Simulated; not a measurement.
All numbers below come from DFT PBE, scalar-relativistic, plane waves, PAW. All cells share a 420 eV cutoff and Γ-centred k meshes spaced about 0.3 Å⁻¹ or finer (0.25 for metals, 2π included). No spin polarisation.

A search over trial structures of KIr4 gave this relaxed cell.

```
CELL_PARAMETERS angstrom
-1.35617 4.04404 4.14339
1.35617 -4.04404 4.14339
1.35617 4.04404 -4.14339
ATOMIC_POSITIONS crystal
K 0.00000 0.00000 0.00000
Ir 0.80673 0.65175 0.15497
Ir 0.50322 0.34825 0.15497
Ir 0.19328 0.34825 0.84503
Ir 0.49678 0.65175 0.84503
```

Q: Does it survive phonon and random-displacement tests?

A: As far as tested, yes. The phonons at Γ show no imaginary mode. (Phonon run: 12×12×12 k mesh, Gaussian smearing of 0.10 eV.) After random moves of the atoms it relaxes back. Other q points weren't tested. The optical modes at Γ run from 29 to 219 cm⁻¹. K is surrounded by 2 K at 2.71 Å, 4 Ir at 3.15 Å and 8 Ir at 3.35 Å; Ir has 6 Ir at 2.51–2.71 Å, 1 K at 3.15 Å and 2 K at 3.35 Å.

Spin–orbit coupling, which can matter for Ir, is left out. Phonons of metals hang on the k mesh and the smearing.

Wall times, where recorded: PBE cell relaxation (5 atoms), 4.2 min on one thread; PBE phonon run, 13 min on 3 threads. They ran on Arm Neoverse V1. This isn't a like-for-like benchmark. The hosts were shared, so the times are rough. The program was a development build.
